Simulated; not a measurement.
**What DFT gives for BeTe2S**

```
CELL_PARAMETERS angstrom
4.04958 0.11344 -0.08280
1.68938 -11.80656 -0.12092
0.08303 -0.02697 -4.10895
ATOMIC_POSITIONS crystal
Te 0.96181 0.14556 0.77747
Te 0.09080 0.82976 0.25488
Te 0.58897 0.85670 0.81528
Te 0.40559 0.14233 0.23319
S 0.27777 0.41407 0.76050
S 0.69436 0.60598 0.22514
Be 0.23277 0.62731 0.73365
Be 0.80435 0.34659 0.17667
```

Method: r2SCAN, no spin polarisation; PAW, plane waves to 500 eV, 5×2×5 (shifted by 0, 0.5, 0 steps) mesh, gaussian occupations (width 0.076 eV), atoms fixed.

(1) What happens at the Fermi level?

(2) What is the formation energy?

(3) Where is the largest force?

(4) What does the stress say?

Origin: a known structure type with other elements, at an estimated volume, so it need not be a known compound. Caveats: many states at the Fermi level without spin polarisation, so a magnetic state may lie lower; the k mesh is coarse if the cell is a metal; atoms or cell far from equilibrium.

Results:

(1) It is a metal, with about 4.2 states/eV a cell as the mean within 0.25 eV of the Fermi level, mostly Te p (52 %) and S p (39 %).

(2) 0.73 eV an atom against the elements' usual phases (free molecules for gases, crystals otherwise, with no correction for O₂ or N₂), so at this geometry it isn't bound against them. Relaxing would lower it.

(3) The largest is on Te4: 2.97 eV/Å, components (2.30, -0.02, -1.89). It makes 173° with the line to a nearest neighbour, Te1 at 2.65 Å, pointing away from it.

(4) The pressure is 0.7 GPa (compression positive), so with the atoms held at these fractions the cell would first expand; the forces are large, so a full relaxation may end otherwise. The principal stresses -3.7, 2.5, 3.4 GPa differ, so its shape would change too.

Run time: the run behind this (8 atoms in its input) needed 70 s of wall time on one thread (processor not recorded). The program was a development build.
